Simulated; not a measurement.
A generator proposed this cell of ScAl₂.

```cif
data_structure
_symmetry_space_group_name_H-M 'P 1'
_symmetry_Int_Tables_number 1
_cell_length_a 4.9081
_cell_length_b 4.9081
_cell_length_c 4.9081
_cell_angle_alpha 104.889
_cell_angle_beta 104.889
_cell_angle_gamma 119.085
_cell_volume 89.07
loop_
_atom_site_label
_atom_site_type_symbol
_atom_site_fract_x
_atom_site_fract_y
_atom_site_fract_z
_atom_site_occupancy
Sc1 Sc 0.00000 0.00000 0.00000 1
Sc2 Sc 0.50000 0.50000 0.00000 1
Al1 Al 0.36670 0.36670 0.33340 1
Al2 Al 0.63330 0.96670 0.00000 1
Al3 Al 0.03330 0.03330 0.66660 1
Al4 Al 0.96670 0.63330 0.00000 1
```

Level of theory: DFT PBE, scalar-relativistic, plane waves, PAW. Cutoff 420 eV; k points 4×4×4 on the computed 6-atom cell (Γ-centred); Gaussian smearing, width 0.10 eV; no spin polarisation.

Energies over the elements count from the elements' standard structures at the same level, with no fitted energy shifts.

Task: What does a single point on this coarse mesh give?

Result: The pressure is 98.2 GPa (the mean over three directions, positive in compression), the largest force is 18.54 eV/Å, and the energy is +5.66 eV/atom against the elements. The shortest distance is 1.73 Å, so close that the PAW spheres overlap strongly and these values are rough.

Task: How much does it gain on relaxing, and where does it end?

Result: Relaxing gains about 5.6 eV/atom (the start's value is from the coarse mesh, so the gain is rough) in 16 ionic steps and ends at +0.02 eV/atom on the finer mesh. The symmetry goes from I-42m (No. 121) to P4/mmm (No. 123), and the primitive cell from 6 to 3 atoms. The volume per atom grows by 56.8 %, from 14.8 to 23.3 Å³. The shortest distance goes from 1.73 Å (Sc–Al) to 2.83 Å (Sc–Al). Conventional cell: a = 4.656 Å, c = 3.222 Å. Sc is surrounded by 8 Al at 2.83 Å and 2 Sc at 3.22 Å; around Al lie 4 Sc at 2.83 Å and 6 Al at 3.22–3.29 Å.

The last run used a 10×10×14 mesh (in the run's order of axes) for its 3-atom cell and Gaussian smearing of 0.10 eV. For metals, differences of a few meV/atom aren't resolved. The relaxation can't lower the symmetry of the start. Symmetry constrained the relaxation, so the result can be a saddle point. Another cell of ScAl2 relaxed alike, in Fd-3m, lies 0.50 eV/atom lower, so this cell isn't the stable form at this level.

Wall time of the runs with 3 to 6 atoms in the input, where recorded: PBE single point (2 runs), 1.6 to 2.3 s each; PBE cell relaxation (3 runs), 7.3 to 20 s each. They ran on one thread of Intel Xeon 6975P-C (Granite Rapids). Launch command: `dft run input.yaml --threads 1 --pin off --max-ram 2560MiB --backend cpu --events-out ev --progress --plain --runs-dir out`. Each time covers all that its run computed. The hosts were shared with other jobs. The program was a development build.
